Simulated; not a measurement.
Elements on the sites of an ideal fcc lattice, at a guessed lattice constant:

```yaml
crystal:
  lattice:
    - [-4.23210, -4.23210, 0.00000]
    - [0.00000, 4.23210, 4.23210]
    - [-4.23210, 4.23210, -4.23210]
  atoms:
    - { symbol: Zr, position: [0.50000, 0.00000, 0.00000] }
    - { symbol: Zr, position: [0.33333, 0.16667, 0.66667] }
    - { symbol: Zr, position: [0.16667, 0.33333, 0.33333] }
    - { symbol: Zr, position: [0.50000, 0.50000, 0.00000] }
    - { symbol: Zr, position: [0.83333, 0.66667, 0.66667] }
    - { symbol: Zr, position: [0.16667, 0.83333, 0.33333] }
    - { symbol: Ir, position: [0.00000, 0.00000, 0.00000] }
    - { symbol: Ir, position: [0.83333, 0.16667, 0.66667] }
    - { symbol: Ir, position: [0.66667, 0.33333, 0.33333] }
    - { symbol: Ir, position: [0.00000, 0.50000, 0.00000] }
    - { symbol: Ir, position: [0.33333, 0.66667, 0.66667] }
    - { symbol: Ir, position: [0.66667, 0.83333, 0.33333] }
```

Cell and atoms were relaxed without symmetry on coarser meshes and computed once more. The calculation used an electronic-structure code, DFT PBE, scalar-relativistic, plane waves, PAW.

Plane waves to 420 eV, a k mesh through Γ of 7×7×5 on the computed 12-atom cell and Gaussian smearing (0.10 eV); no spin polarisation.

The relaxation ran on 3×3×2 (shifted) and then 4×4×3 k points with a smearing of 0.1 eV, from sites shaken by 0.02 Å.

Problem. What does the relaxation give?

Solution. A volume of 18.58 Å³/atom and no gap on the mesh. It lies 0.71 eV/atom below the elements' standard states (static lattices, no corrections for gases). The atoms leave their sites by 0.56 Å (root mean square) and 0.78 Å at most, and the cell stretches by up to 19.4 % at fixed volume, so the lattice hasn't survived.

```yaml
crystal:
  lattice:
    - [-3.94610, -3.79127, 0.41703]
    - [-0.29443, 3.67017, 4.79202]
    - [-3.71840, 3.97962, -4.80660]
  atoms:
    - { symbol: Zr, position: [0.51757, 0.95432, 0.96711] }
    - { symbol: Zr, position: [0.24440, 0.21197, 0.69167] }
    - { symbol: Zr, position: [0.04391, 0.32037, 0.29611] }
    - { symbol: Zr, position: [0.60914, 0.51732, 0.08093] }
    - { symbol: Zr, position: [0.86526, 0.64975, 0.66588] }
    - { symbol: Zr, position: [0.21694, 0.84655, 0.31204] }
    - { symbol: Ir, position: [0.04142, 0.99697, 0.98810] }
    - { symbol: Ir, position: [0.71522, 0.16261, 0.70122] }
    - { symbol: Ir, position: [0.54483, 0.29486, 0.36382] }
    - { symbol: Ir, position: [0.10103, 0.51346, 0.96635] }
    - { symbol: Ir, position: [0.35563, 0.65473, 0.59970] }
    - { symbol: Ir, position: [0.76011, 0.90157, 0.36982] }
```

Spin-orbit coupling is left out, which matters for the bands of heavy elements.

Cost: 2 runs of about 17 core-minutes in all (earlier runs that led there not counted), on AMD EPYC 7R43 (Zen 3) (shared hosts).